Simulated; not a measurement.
Structure: an ordered 4-atom cell of LuAlN2 on the rocksalt lattice (R-3m), at its r2SCAN minimum. Al has 6 N at 2.13 Å; Lu has 6 N at 2.30 Å; N has 3 Al at 2.13 Å and 3 Lu at 2.30 Å.

Space group R-3m:H (No. 166). a = 3.140 Å, b = 3.140 Å, c = 15.186 Å, α = 90.00°, β = 90.00°, γ = 120.00°
```csv
atom,site,symmetry,x,y,z
Al,3a,-3m,0.0000,0.0000,0.0000
Lu,3b,-3m,0.6667,0.3333,0.8333
N,6c,3m,0.3333,0.6667,0.9262
```

The questions ask for values computed with a plane-wave code on this geometry. The cell comes from a prototype generator: it can be a known phase or a hypothetical one. No magnetic order is allowed.

Given (10×10×10 mesh): PBE gives an indirect gap of 0.62 eV, from Γ to F; the least direct gap is 2.14 eV at F.

(1) How does the gap change from PBE to PBE+SOC (10×10×10)?

(2) Estimate the gap with r2SCAN on 10×10×10.

(3) Estimate the gap with HSE06 on 6×6×6.

(4) How does the gap change from PBE to PBE0 (6×6×6)?

(5) How strongly does the crystal screen a field with clamped ions (r2SCAN)?

(6) How do the levels compare, in gap and in cost?

Results:

(1) PBE+SOC gives an indirect gap of 0.60 eV, from Γ to F; the least direct gap is 2.06 eV at F. The gap differs by -0.02 eV from PBE's.

(2) r2SCAN gives an indirect gap of 1.04 eV, from Γ to F; the least direct gap is 2.60 eV at F. The gap differs by +0.42 eV from PBE's.

(3) The HSE06 gap is indirect, 1.75 eV (Γ to F), below the direct gap of 3.51 eV at F. The gap differs by +1.13 eV from PBE's.

(4) PBE0 gives an indirect gap of 2.44 eV, from Γ to F; the least direct gap is 4.21 eV at F. The gap differs by +1.82 eV from PBE's.

(5) The electronic dielectric tensor ε∞ is 7.15 along x and y, 7.06 along z. Born charges, averaged over directions: Al +3.18, Lu +3.99, N -3.59 e.

(6) r2SCAN covers 38 % of the step from PBE to HSE06, while HSE06 needs about 12 times r2SCAN's cost (on a coarser mesh). Spin-orbit coupling moves the least or the direct gap by up to 0.08 eV, so it is at the margin where a tenth of an eV counts. All these functionals give a gap of the same kind, indirect.

Only the levels marked +SOC include spin-orbit coupling.

Timing: 8 timed runs behind this (inputs of 4 atoms) needed 5.1 s to 5.2 min of wall time each (median 31 s), on 2 threads (processor not recorded). For example: PBE band structure, 5.1 s; r2SCAN single point, 10 s; PBE relaxation, 23 s; r2SCAN relaxation, 25 s; HSE06 single point, 2.1 min; PBE0 single point, 2.2 min. This isn't a like-for-like benchmark. The program was a development build.
